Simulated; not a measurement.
Theory: DFT PBE, scalar-relativistic, plane waves, PAW. Cutoff 420 eV, Γ-centred meshes of about 0.25 Å⁻¹ or finer for metals and 0.3 Å⁻¹ for insulators (2π included), Gaussian smearing. No spin polarisation.

These are static total energies at zero pressure.

Two forms of Si₂As₃ were relaxed alike.

A.

Space group R-3m:H (No. 166). a = 3.697 Å, b = 3.697 Å, c = 23.678 Å, α = 90.00°, β = 90.00°, γ = 120.00°
```json
{"atom": "Si", "site": "6c", "symmetry": "3m", "x": "0.6667", "y": "0.3333", "z": "0.7348"}
{"atom": "As", "site": "6c", "symmetry": "3m", "x": "0.0000", "y": "0.0000", "z": "0.7884"}
{"atom": "As", "site": "3a", "symmetry": "-3m", "x": "0.0000", "y": "0.0000", "z": "0.0000"}
```

B.

Space group Imm2 (No. 44). a = 3.611 Å, b = 11.430 Å, c = 5.614 Å, α = 90.00°, β = 90.00°, γ = 90.00°
| atom | site | symmetry | x | y | z |
| --- | --- | --- | --- | --- | --- |
| Si | 4d | m.. | 0.5000 | 0.1670 | 0.4909 |
| As | 4d | m.. | 0.5000 | 0.3478 | 0.2665 |
| As | 2b | mm2 | 0.5000 | 0.0000 | 0.2352 |

Question: Which form is favoured at zero pressure, and by what margin per atom?

Answer: B is lower, by 88 meV/atom. A has the tetradymite type, space group R-3m (No. 166), 18.7 Å³/atom and no gap on its mesh; B has space group Imm2 (No. 44), 23.2 Å³/atom and no gap. Counting As atoms around Si (those within 1.25 times the shortest such distance or 1.15 times the sum of covalent radii, 1.27 where that leaves under three), A has Si 6 and B has Si 4. The lower one is the more open, so pressure narrows the difference. Even the lower one lies +0.05 eV/atom against the reference forms of the elements (uncorrected), so neither is stable at this level. In A, around Si lie 3 As at 2.48 Å and 3 As at 2.68 Å; around As on a site of symmetry 3m lie 3 Si at 2.48 Å; As on a site of symmetry -3m has 6 Si at 2.68 Å. In B, Si is surrounded by 4 As at 2.38–2.42 Å; around As on a site of symmetry m lie 3 Si at 2.38–2.42 Å; As on a site of symmetry mm2 is surrounded by 2 Si at 2.39 Å. Both come from trial cells of a structure search, whose lowest cell (P-3m1, 26.6 Å³/atom) lies 114 meV/atom below the lower of the two.

In R-3m, Imm2 an odd number of electrons in the primitive cell allows no gap without spin; a larger cell or a magnetic state could open one. Cells relaxed within their symmetry can be saddle points. Some candidate types were left out of the draw beforehand, so a known form may be missing.

Time and hardware: 3 of the runs behind this (PBE cell relaxation; inputs of 5 to 10 atoms) needed 1.9 to 10 min of wall time each, on one thread of Intel Xeon at 2.5 GHz (Skylake/Cascade Lake). Launch command: `dft run input.yaml --threads 1 --pin off --max-ram 2560MiB --backend cpu --events-out ev --progress --plain --runs-dir out`. The hosts were shared, so the times are rough. The program was a development build.
